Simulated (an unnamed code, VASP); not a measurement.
**Two plane-wave programs on Ni**

Contents of INCAR:

```
SYSTEM = Ni
PREC = Accurate ; ENCUT = 520
EDIFF = 1E-6 ; ISMEAR = -1
SIGMA = 0.1 ; LREAL = .FALSE.
LASPH = .TRUE. ; NELM = 60
ALGO = Normal ; ISIF = 2
LWAVE = .FALSE. ; LCHARG = .TRUE.
GGA = PS ; LELF = .TRUE.
LVHAR = .TRUE. ; NBANDS = 11
```

KPOINTS

```
regular mesh
0
G
  18 18 18
  0 0 0
```

POSCAR

```
Ni
1.0
   -1.3379628470      1.3379628470      1.3379628470
    1.3379628470     -1.3379628470      1.3379628470
    1.3379628470      1.3379628470     -1.3379628470
Ni
1
Direct
    0.0000000000      0.0000000000      0.0000000000
```

Input for the unnamed code:

```yaml
crystal:
  lattice:
    - [-1.337962847, 1.337962847, 1.337962847]
    - [1.337962847, -1.337962847, 1.337962847]
    - [1.337962847, 1.337962847, -1.337962847]
  atoms:
    - { symbol: Ni, position: [0.0, 0.0, 0.0] }
hamiltonian:
  xc: pbesol
  pseudopotentials:
    kind: paw
    paw:
      Ni: "pseudopotentials/Ni.paw"
basis:
  ecutwfc: 420
  fft_grid_basis: typed
kpoints:
  mp_grid: { grid: [18, 18, 18], shift: [0, 0, 0] }
magnetization:
  spin_polarized: false
scf:
  occupations: { method: fermi_dirac, width: 0.1 }
  lower_state_search: "off"
output:
  stress: true
```

Alike in both runs: task single point; functional PBEsol; k mesh 18 × 18 × 18; occupations fermi-dirac, width 0.1 eV; no spin polarisation.

|  | VASP | unnamed code |
| --- | --- | --- |
| version | VASP 6.6.1 | unnamed code |
| potentials or method | VASP PAW PBE potentials, release 64 (Ni) | plane waves (420 eV) with PAW, scalar-relativistic |
| plane-wave cutoff (eV) | 520 | 420 |
| valence electrons in the cell | 10 | 18 |

```csv
,VASP,unnamed code,unnamed code less VASP
pressure (GPa),22.8,23.1,+0.31
```

With one functional, cell and mesh, what is left measures potentials, basis and numerics. The two sets of potentials don't hold the same shells in valence. The unnamed code warned: «pseudo_functional_mismatch».

Caveats: so large a pressure means that the cell lies far from this level's equilibrium, or that cutoff or potentials fall short (VASP); the potentials were made for another functional, which shifts forces and pressure (VASP); the run has no spin polarisation. Spin polarisation is off, so any magnetic state and its effect on volume and gap are missing.
